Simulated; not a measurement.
**CdSe with arsenic replacing Se: Gradients around a point defect**

Defect: arsenic replacing Se, cell charge -1, 32 atoms; a supercell of CdSe (wurtzite type, P6_3mc) built from a structure deposited in the COD, with the ions relaxed around the defect (PBE).

Space group P3m1 (No. 156); a = 8.6000, c = 14.0400 Å, γ = 120.00°.

| site | Wyckoff | site symmetry | x | y | z |
| --- | --- | --- | --- | --- | --- |
| Cd1 | 1a | 3m. | 0.0000 | 0.0000 | 0.0100 |
| Cd2 | 1a | 3m. | 0.0000 | 0.0000 | 0.4993 |
| Cd3 | 3d | .m. | 0.0051 | 0.5025 | 0.0048 |
| Cd4 | 3d | .m. | 0.9971 | 0.4986 | 0.5016 |
| Cd9 | 3d | .m. | 0.1602 | 0.8398 | 0.2508 |
| Cd10 | 3d | .m. | 0.1670 | 0.8330 | 0.7513 |
| Cd15 | 1c | 3m. | 0.6667 | 0.3333 | 0.2440 |
| Cd16 | 1c | 3m. | 0.6667 | 0.3333 | 0.7583 |
| As | 1a | 3m. | 0.0000 | 0.0000 | 0.1909 |
| Se18 | 1a | 3m. | 0.0000 | 0.0000 | 0.6884 |
| Se19 | 3d | .m. | 0.0051 | 0.5026 | 0.1919 |
| Se20 | 3d | .m. | 0.9969 | 0.4984 | 0.6899 |
| Se25 | 3d | .m. | 0.1679 | 0.8321 | 0.4415 |
| Se26 | 3d | .m. | 0.1661 | 0.8339 | 0.9378 |
| Se31 | 1c | 3m. | 0.6667 | 0.3333 | 0.4353 |
| Se32 | 1c | 3m. | 0.6667 | 0.3333 | 0.9449 |

One atom of each set is listed.

The numbers come from a DFT calculation (r2SCAN, plane waves and PAW, scalar-relativistic, 500 eV cutoff, Γ-centred 3×3×2 k-points, Fermi–Dirac smearing 0.01 eV, cell charge -1).

V_zz is the principal component of the electric field gradient with the largest magnitude, η = (V_xx − V_yy)/V_zz and C_Q = eQV_zz/h.

Moments used: Q(75As) = 311.0 mb. A dash for C_Q marks nuclei without such a moment.

The last gradient column comes from a run on the pure host: its own cell of 4 atoms at the same lattice, r2SCAN, 9×9×5 k-points, ions relaxed with PBE. Small differences can come from the two k-meshes.

(1) What gradients do the nuclei at and around the defect feel?

Answers

(1) The run is not spin-polarised.

```json
{"site": "As", "atoms alike": "1", "distance (Å)": "0.00", "V_zz (10²¹ V/m²)": "2.22", "η": "0.00", "C_Q (MHz)": "16.7", "V_zz (η) in the pure host": "Se 0.30 (0.00)"}
{"site": "Cd9", "atoms alike": "3", "distance (Å)": "2.53", "V_zz (10²¹ V/m²)": "-9.64", "η": "0.21", "C_Q (MHz)": "–", "V_zz (η) in the pure host": "0.11 (0.00)"}
{"site": "Cd1", "atoms alike": "1", "distance (Å)": "2.54", "V_zz (10²¹ V/m²)": "-9.70", "η": "0.00", "C_Q (MHz)": "–", "V_zz (η) in the pure host": "0.11 (0.00)"}
{"site": "Se19", "atoms alike": "3", "distance (Å)": "4.30", "V_zz (10²¹ V/m²)": "-4.03", "η": "0.58", "C_Q (MHz)": "–", "V_zz (η) in the pure host": "0.30 (0.00)"}
{"site": "Se25", "atoms alike": "3", "distance (Å)": "4.32", "V_zz (10²¹ V/m²)": "-3.12", "η": "0.27", "C_Q (MHz)": "–", "V_zz (η) in the pure host": "0.30 (0.00)"}
{"site": "Cd2", "atoms alike": "1", "distance (Å)": "4.33", "V_zz (10²¹ V/m²)": "2.07", "η": "0.00", "C_Q (MHz)": "–", "V_zz (η) in the pure host": "0.11 (0.00)"}
{"site": "Se26", "atoms alike": "3", "distance (Å)": "4.33", "V_zz (10²¹ V/m²)": "-2.77", "η": "0.81", "C_Q (MHz)": "–", "V_zz (η) in the pure host": "0.30 (0.00)"}
{"site": "Cd15", "atoms alike": "1", "distance (Å)": "5.02", "V_zz (10²¹ V/m²)": "4.47", "η": "0.00", "C_Q (MHz)": "–", "V_zz (η) in the pure host": "0.11 (0.00)"}
{"site": "Cd3", "atoms alike": "3", "distance (Å)": "5.03", "V_zz (10²¹ V/m²)": "-1.78", "η": "0.90", "C_Q (MHz)": "–", "V_zz (η) in the pure host": "0.11 (0.00)"}
{"site": "Cd16", "atoms alike": "1", "distance (Å)": "7.85", "V_zz (10²¹ V/m²)": "-1.95", "η": "0.00", "C_Q (MHz)": "–", "V_zz (η) in the pure host": "0.11 (0.00)"}
{"site": "Se20", "atoms alike": "3", "distance (Å)": "8.22", "V_zz (10²¹ V/m²)": "-0.39", "η": "0.94", "C_Q (MHz)": "–", "V_zz (η) in the pure host": "0.30 (0.00)"}
```

The nearest sites are listed, then the nearest (where missing) and the farthest of each element: 11 of 16 sites, with |V_zz| up to 1.81 on the others.

Against the pure host, among the host's own atoms, the gradient tensor moves most on Cd1 at 2.54 Å, by 9.81 along its most changed direction (V_zz from 0.11 to -9.70); on Se20, the farthest listed (8.22 Å), it moves by 0.61. On Cd9, Se19 and Se26 the largest value lies along another axis than in the host, so the two V_zz can't be compared directly. On Cd1, Se25 and Cd16 the defect's part outweighs the host's, and V_zz turns sign along the same axis.

The impurity has 4 Cd at 2.53–2.54 Å.

The defect repeats with the cell of 32 atoms, so it feels its images. Se19, Cd15, Cd3, Cd16 and Se20 lie about as near to a second image as to the first, so V_zz and η there (zeros too) aren't those beside a lone defect. The relaxation keeps the site symmetry 3m of the start, so the impurity can move only along its axis; a start off the site could end lower. A uniform background compensates the cell's charge. Without spin–orbit coupling (the program notes it for Cd) the gradients can shift by some per cent, and by up to a factor of two as the program warns. With a gap of 0.6 eV on this mesh, small gradients can still move by 0.1 × 10²¹ V/m² or more as the k-mesh gets denser. Where η is near 1 the sign of V_zz means little.

Time and hardware: of two timed runs behind this (inputs of 4 to 32 atoms), the shorter took 88 s of wall time and the longer 3.1 min, on 1 to 4 threads of Arm Neoverse N1 or Arm Neoverse V1. Launch command of the longer: `dft run input.yaml --threads 4 --pin off --max-ram 8192MiB --backend cpu --events-out ev --progress --plain --runs-dir out`. The machines were shared, so the times are rough. The program was a development build.
